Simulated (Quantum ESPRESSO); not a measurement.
# ZrAs (P6/mmm) in Quantum ESPRESSO: equation of state, part 2 of 2

Quantum ESPRESSO 7.5. Earlier steps stand in the parts before.

## 5. Single point, PBE, 22.53 Å³/atom

File pw.in:

```
&CONTROL
  calculation = 'scf'
  prefix = 'pwscf'
  outdir = './tmp'
  pseudo_dir = './pseudo'
  tprnfor = .true.
  tstress = .true.
  disk_io = 'nowf'
/
&SYSTEM
  ibrav = 0
  nat = 2
  ntyp = 2
  ecutwfc = 55
  ecutrho = 440
  nbnd = 15
  occupations = 'smearing'
  smearing = 'fd'
  degauss = 0.00367493
/
&ELECTRONS
  conv_thr = 4d-10
  electron_maxstep = 120
  mixing_beta = 0.5
/
ATOMIC_SPECIES
Zr    91.2240 Zr_pbe_v1.uspp.F.UPF
As    74.9216 As.pbe-n-rrkjus_psl.0.2.UPF
CELL_PARAMETERS angstrom
   3.1038000000    0.0000000000    0.0000000000
  -1.5519000000    2.6879700000    0.0000000000
   0.0000000000    0.0000000000    5.4010800000
ATOMIC_POSITIONS crystal
Zr     0.0000000000    0.0000000000    0.0000000000
As     0.0000000000    0.0000000000    0.5000000000
K_POINTS automatic
10 10 5 0 0 0
```

Potentials or basis: SSSP 1.3 efficiency PBE.

The run is started by

```console
$ OMP_NUM_THREADS=1 pw.x -in pw.in > pw.out
```

pw.out:

```text
This program is part of the open-source Quantum ESPRESSO suite
     for quantum simulation of materials; please cite
[... 9 lines left out ...]
     --------------------
     sticks:   dense  smooth     PW     G-vecs:    dense   smooth      PW
     Sum        1039     511    163                47307    16687    2757

     Using Slab Decomposition

     bravais-lattice index     =            0
     lattice parameter (alat)  =       5.8653  a.u.
     unit-cell volume          =     304.0853 (a.u.)^3
     number of atoms/cell      =            2
     number of atomic types    =            2
     number of electrons       =        17.00
     number of Kohn-Sham states=           15
     kinetic-energy cutoff     =      55.0000  Ry
     charge density cutoff     =     440.0000  Ry
     scf convergence threshold =      4.0E-10
     mixing beta               =       0.5000
     number of iterations used =            8  plain     mixing
     Exchange-correlation= PBE
                           (   1   4   3   4   0   0   0)

     celldm(1)=   5.865332  celldm(2)=   0.000000  celldm(3)=   0.000000
     celldm(4)=   0.000000  celldm(5)=   0.000000  celldm(6)=   0.000000

     crystal axes: (cart. coord. in units of alat)
               a(1) = (   1.000000   0.000000   0.000000 )
               a(2) = (  -0.500000   0.866026   0.000000 )
               a(3) = (   0.000000   0.000000   1.740151 )

     reciprocal axes: (cart. coord. in units 2 pi/alat)
               b(1) = (  1.000000  0.577350 -0.000000 )
               b(2) = (  0.000000  1.154700  0.000000 )
               b(3) = (  0.000000 -0.000000  0.574663 )

     PseudoPot. # 1 for Zr read from file:
     Zr_pbe_v1.uspp.F.UPF
     Pseudo is Ultrasoft + core correction, Zval = 12.0
     Generated by new atomic code, or converted to UPF format
     Using radial grid of  887 points,  6 beta functions with:
                l(1) =   0
                l(2) =   0
                l(3) =   1
                l(4) =   1
                l(5) =   2
                l(6) =   2
     Q(r) pseudized with  6 coefficients,  rinner =    1.200   1.200   1.200
                                                       1.200   1.200

     PseudoPot. # 2 for As read from file:
     As.pbe-n-rrkjus_psl.0.2.UPF
     Pseudo is Ultrasoft + core correction, Zval =  5.0
     Generated using "atomic" code by A. Dal Corso  v.5.0.99 svn rev. 10869
     Using radial grid of 1209 points,  4 beta functions with:
                l(1) =   0
                l(2) =   0
                l(3) =   1
                l(4) =   1
     Q(r) pseudized with 0 coefficients

     atomic species   valence    mass     pseudopotential
     Zr               12.00    91.22400     Zr( 1.00)
     As                5.00    74.92160     As( 1.00)

     24 Sym. Ops., with inversion, found

   Cartesian axes

     site n.     atom                  positions (alat units)
         1        Zr     tau(   1) = (   0.0000000   0.0000000   0.0000000  )
         2        As     tau(   2) = (   0.0000000   0.0000000   0.8700754  )

     number of k points=    42  Fermi-Dirac smearing, width (Ry)=  0.0037
                       cart. coord. in units 2pi/alat
        k(    1) = (   0.0000000   0.0000000   0.0000000), wk =   0.0040000
        k(    2) = (   0.0000000   0.0000000   0.1149326), wk =   0.0080000
        k(    3) = (   0.0000000   0.0000000   0.2298651), wk =   0.0080000
        k(    4) = (   0.0000000   0.1154700   0.0000000), wk =   0.0240000
        k(    5) = (   0.0000000   0.1154700   0.1149326), wk =   0.0480000
        k(    6) = (   0.0000000   0.1154700   0.2298651), wk =   0.0480000
[... 34 lines left out ...]
        k(   41) = (   0.3000000   0.5196152   0.1149326), wk =   0.0480000
        k(   42) = (   0.3000000   0.5196152   0.2298651), wk =   0.0480000

     Dense  grid:    47307 G-vectors     FFT dimensions: (  40,  40,  72)

     Smooth grid:    16687 G-vectors     FFT dimensions: (  27,  27,  50)

     Initial potential from superposition of free atoms

     starting charge      16.9976, renormalised to      17.0000

     negative rho (up, down):  5.975E-02 0.000E+00
     Starting wfcs are   17 randomized atomic wfcs

     Self-consistent Calculation

     iteration #  1     ecut=    55.00 Ry     beta= 0.50
     Davidson diagonalization with overlap
     ethr =  1.00E-02,  avg # of iterations =  4.0

     negative rho (up, down):  5.960E-02 0.000E+00
[... 67 lines left out ...]
     iteration #  9     ecut=    55.00 Ry     beta= 0.50
     Davidson diagonalization with overlap
     ethr =  8.68E-12,  avg # of iterations =  3.0

     negative rho (up, down):  6.021E-02 0.000E+00

     End of self-consistent calculation

          k = 0.0000 0.0000 0.0000 (  2041 PWs)   bands (ev):

   -38.0711 -16.2267 -15.5879 -15.5879  -2.0378   7.2132   7.3488  11.9963
    11.9963  12.7769  14.3974  14.3974  15.0566  15.0566  19.1668
[... 68 lines left out ...]
   -37.9486 -16.4639 -16.0921 -15.7904   0.6989   6.3745   7.5206   8.9682
    11.3350  11.8423  12.5465  15.0951  15.7462  17.5164  17.7504

          k = 0.0000-0.5774 0.0000 (  2114 PWs)   bands (ev):

   -37.9355 -16.5513 -16.0713 -15.8114   0.8449   5.9569   8.6214   9.3146
    10.1233  12.6224  13.3858  14.0977  14.6177  16.4326  18.4148

          k = 0.0000-0.5774 0.1149 (  2100 PWs)   bands (ev):

   -37.9355 -16.5511 -16.0734 -15.8114   0.9786   5.7814   8.5026   9.2836
     9.8590  12.1084  14.1060  14.1385  15.4892  16.4331  17.9095

          k = 0.0000-0.5774 0.2299 (  2088 PWs)   bands (ev):

   -37.9355 -16.5508 -16.0767 -15.8113   1.2194   5.5502   7.8188   8.8836
    11.0969  11.7019  12.8677  15.0067  16.4338  17.3462  17.5693

          k = 0.1000 0.1732 0.0000 (  2075 PWs)   bands (ev):
[... 116 lines left out ...]
   -37.9209 -16.3451 -16.1630 -16.0597   1.6483   6.7260   7.7887   8.3591
    10.4736  10.9440  12.2127  12.8939  16.8903  17.1245  18.2501

     the Fermi energy is    10.8447 ev

!    total energy              =    -117.32463407 Ry
     estimated scf accuracy    <          1.1E-10 Ry
     smearing contrib. (-TS)   =      -0.00128961 Ry
     internal energy E=F+TS    =    -117.32334446 Ry

     The total energy is F=E-TS. E is the sum of the following terms:
     one-electron contribution =     -29.65689505 Ry
     hartree contribution      =      21.12982518 Ry
     xc contribution           =     -26.94642378 Ry
     ewald contribution        =     -81.84985080 Ry

     convergence has been achieved in   9 iterations

     negative rho (up, down):  6.021E-02 0.000E+00

     Forces acting on atoms (cartesian axes, Ry/au):

     atom    1 type  1   force =     0.00000000    0.00000000   -0.00000000
     atom    2 type  2   force =     0.00000000    0.00000000    0.00000000

     Total force =     0.000000     Total SCF correction =     0.000000

     Computing stress (Cartesian axis) and pressure

     negative rho (up, down):  6.021E-02 0.000E+00
          total   stress  (Ry/bohr**3)                   (kbar)     P=        0.61
   0.00001234   0.00000000   0.00000000            1.82        0.00        0.00
   0.00000000   0.00001234   0.00000000            0.00        1.82        0.00
   0.00000000   0.00000000  -0.00001218            0.00        0.00       -1.79

=------------------------------------------------------------------------------=
   JOB DONE.
=------------------------------------------------------------------------------=
```

Wall time 23 s (1 thread of Arm Neoverse V1, shared host); peak memory 0.23 GiB.

Results:

```
Free energy            : -1596.2830 eV
Pressure               : 0.1 GPa
Band gap on the k mesh : none (metal or under the smearing width)
```

## 6. Single point, PBE, 22.98 Å³/atom

pw.in, as its differences from that of step 5:

```diff
@@ -29,5 +29,5 @@
 CELL_PARAMETERS angstrom
-   3.1038000000    0.0000000000    0.0000000000
-  -1.5519000000    2.6879700000    0.0000000000
-   0.0000000000    0.0000000000    5.4010800000
+   3.1243555659    0.0000000000    0.0000000000
+  -1.5621777830    2.7057716446    0.0000000000
+   0.0000000000    0.0000000000    5.4368497842
 ATOMIC_POSITIONS crystal
```

Potentials or basis: SSSP 1.3 efficiency PBE.

The run is started by

```console
$ OMP_NUM_THREADS=1 pw.x -in pw.in > pw.out
```

Run time: 23 s. Hardware: 1 thread of Arm Neoverse V1, shared host; peak memory 0.23 GiB.

The run converged. Its results:

```
Free energy            : -1596.2789 eV
Pressure               : -1.5 GPa
Band gap on the k mesh : none (metal or under the smearing width)
```

## 7. Single point, PBE, 23.43 Å³/atom

pw.in, as its differences from that of step 6:

```diff
@@ -29,5 +29,5 @@
 CELL_PARAMETERS angstrom
-   3.1243555659    0.0000000000    0.0000000000
-  -1.5621777830    2.7057716446    0.0000000000
-   0.0000000000    0.0000000000    5.4368497842
+   3.1446441576    0.0000000000    0.0000000000
+  -1.5723220788    2.7233420827    0.0000000000
+   0.0000000000    0.0000000000    5.4721549928
 ATOMIC_POSITIONS crystal
```

The run is started by

```console
$ OMP_NUM_THREADS=1 pw.x -in pw.in > pw.out
```

Wall time 25 s (1 thread of Arm Neoverse V1, shared host); peak memory 0.24 GiB.

Results (log left out):

| Item | Value |
| --- | --- |
| Free energy | -1596.2665 eV |
| Pressure | -2.9 GPa |
| Band gap on the k mesh | none (metal or under the smearing width) |

## 8. Single point, PBE, 23.88 Å³/atom

pw.in, as its differences from that of step 7:

```diff
@@ -29,5 +29,5 @@
 CELL_PARAMETERS angstrom
-   3.1446441576    0.0000000000    0.0000000000
-  -1.5723220788    2.7233420827    0.0000000000
-   0.0000000000    0.0000000000    5.4721549928
+   3.1646742782    0.0000000000    0.0000000000
+  -1.5823371391    2.7406886783    0.0000000000
+   0.0000000000    0.0000000000    5.5070104229
 ATOMIC_POSITIONS crystal
```

The run is started by

```console
$ OMP_NUM_THREADS=1 pw.x -in pw.in > pw.out
```

It took 25 s on 1 thread of Arm Neoverse V1, shared host; peak memory 0.24 GiB.

It converged, with:

* Free energy: -1596.2464 eV
* Pressure: -4.2 GPa
* Band gap on the k mesh: none (metal or under the smearing width)

## 9. Equation of state, PBE

Potentials or basis: SSSP 1.3 efficiency PBE.

This step only gathers the single runs of the series.

What came out:

- Equilibrium volume: 22.55 Å³/atom
- Bulk modulus at fixed shape and positions: 82 GPa
- Pressure derivative of the bulk modulus: 3.8

Energy against volume, from the lowest point:
| volume (Å³/atom) | energy (meV/atom) |
| --- | --- |
| 21.179 | 23.50 |
| 21.629 | 10.26 |
| 22.080 | 2.59 |
| 22.530 | 0.00 |
| 22.981 | 2.03 |
| 23.432 | 8.25 |
| 23.882 | 18.27 |

Caveat: the cell was scaled at fixed shape and fractional positions, which overstates the stiffness of a crystal with free parameters, most of all of layers and chains.
